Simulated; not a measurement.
# GeSe: quadrupole couplings from first principles

```yaml
crystal:
  lattice:
    - [4.79028, 0.00000, 0.00000]
    - [-2.39514, 4.14851, 0.00000]
    - [0.00000, 0.00000, 5.86590]
  atoms:
    - { symbol: Ge, position: [0.33333, 0.66667, 0.96602] }
    - { symbol: Ge, position: [0.66667, 0.33333, 0.46602] }
    - { symbol: Se, position: [0.33333, 0.66667, 0.40998] }
    - { symbol: Se, position: [0.66667, 0.33333, 0.90998] }
```

Atom numbers follow the list: Ge1, Ge2, Se3, Se4.

The cell was built from the wurtzite type and relaxed in the same program, and has space group P6_3mc; it needn't be a known or the stable phase.

Levels of theory: DFT, PBE, all-electron PAW with datasets made for the crystal, scalar-relativistic; DFT, PBE, PAW with the program's default frozen-core files, scalar-relativistic.

For the crystal-made all-electron datasets (AE datasets): a Γ-centred 11×11×6 k mesh, Fermi–Dirac smearing of 0.05 eV, cutoff 160 eV (chosen by the program for this cell), no spin polarisation. PAW takes a cutoff of 420 eV at this cell. The runs share mesh, smearing and spin set-up.

Vzz is the principal value of largest size of the traceless field-gradient tensor, in 10²¹ V/m², and η = (Vxx − Vyy)/Vzz with |Vzz| ≥ |Vyy| ≥ |Vxx|.

```csv
site,site symmetry,"Vzz (η), AE datasets","Vzz (η), PAW"
Ge1,3m.,-3.42 (η = 0.00),-3.38 (η = 0.00)
Se3,3m.,2.16 (η = 0.00),2.15 (η = 0.00)
```

The Cartesian tensor at Ge1 from AE datasets, in 10²¹ V/m²:

```
 1.71  0.00  0.00
 0.00  1.71  0.00
 0.00  0.00 -3.42
```

Run times: of two timed runs behind this (inputs of 4 atoms), the shorter took 46 s of wall time and the longer 66 s, on one thread (processor not recorded). The program was a development build.
